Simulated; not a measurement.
# BaF2: the cell at several levels of theory

One table from this session's results is given with a row withheld; the runs are named, their logs left out.

Program: an electronic-structure code. PAW datasets, plane waves, zero pressure. The cell comes from a prototype generator: it can be a known phase or a hypothetical one. Spin polarisation is off.

### The cell

In-plane lattice: a = 3.318 Å, b = 3.318 Å, γ = 120.0°; thickness between the outer nuclei 3.24 Å. Near Ba stand 6 F at 2.51 Å; near F stand 3 Ba at 2.51 Å.

As a file:

```xyz
3
Lattice="3.3183 0.0000 0.0000 -1.6591 2.8737 0.0000 0.0000 0.0000 18.0000" Properties=species:S:1:pos:R:3 pbc="T T F"
Ba    0.0000    1.9158    9.0000
F     1.6591    0.9579   10.6200
F     1.6591    0.9579    7.3800
```
Periodic in the plane only; c spans the vacuum.

Set-up of the first run:

input.yaml reads:

```yaml
crystal:
  lattice:
    - [3.31829791, 0.0, 0.0]
    - [-1.659148955, 2.8737302874, 0.0]
    - [0.0, 0.0, 18.0]
  atoms:
    - { symbol: Ba, position: [0.3333333333, 0.6666666667, 0.5] }
    - { symbol: F, position: [0.6666666667, 0.3333333333, 0.5899975811] }
    - { symbol: F, position: [0.6666666667, 0.3333333333, 0.4100024189] }
  periodic: [true, true, false]
kpoints:
  mp_grid: { grid: [12, 12, 1] }
hamiltonian:
  xc: pbe
scf:
  occupations: { method: fermi_dirac, width: 0.02 }
relax:
  f_tol: 0.005
  cell: {}
output:
  write_density: true
  write_potential: true
  elf: true
  volumetric_format: npy
```

Among the steps run: Relaxing with PBE; Relaxation with r2SCAN; Relaxation with PBEsol; Relaxation with LDA; HSE06: cell and atoms.

One table of the session follows, with a row left open; its other results are not shown here.

```
 level  a (Å)  area (Å²/atom)
   PBE  3.965           4.539
r2SCAN  3.943           4.488
PBEsol  3.900           4.390
   LDA  3.844           4.267
 HSE06      ?               ?
```

Q: Estimate the row for HSE06 from the others.

As computed: a (Å): 3.946; area (Å²/atom): 4.496. In the column «a (Å)» it lies between r2SCAN (3.943) and PBE (3.965).

What this shows: From the start to the first minimum the area moved by +42.8 %. LDA gives the smallest cell and PBE the largest; they differ by 6.4 % in area, a mean of 3.1 % in length. The meshes differ: PBE 12×12×1, r2SCAN 6×6×1, PBEsol 6×6×1, LDA 6×6×1, HSE06 6×6×1.

Caveats from the session: Warnings in the runs' records: band table not solved further, xc potential rough in thin density, slab cell height set.

Wall-clock times with 3 atoms in the input: LDA relaxation, 16 s; r2SCAN relaxation, 19 s; PBEsol relaxation, 23 s; PBE relaxation, 28 s; HSE06 relaxation, 82 s. They ran on one NVIDIA H100 GPU, with 2 threads of AMD EPYC 7R13 (Zen 3). Each time covers all that its run computed. The hosts were shared, so the times are rough. The program was a development build.
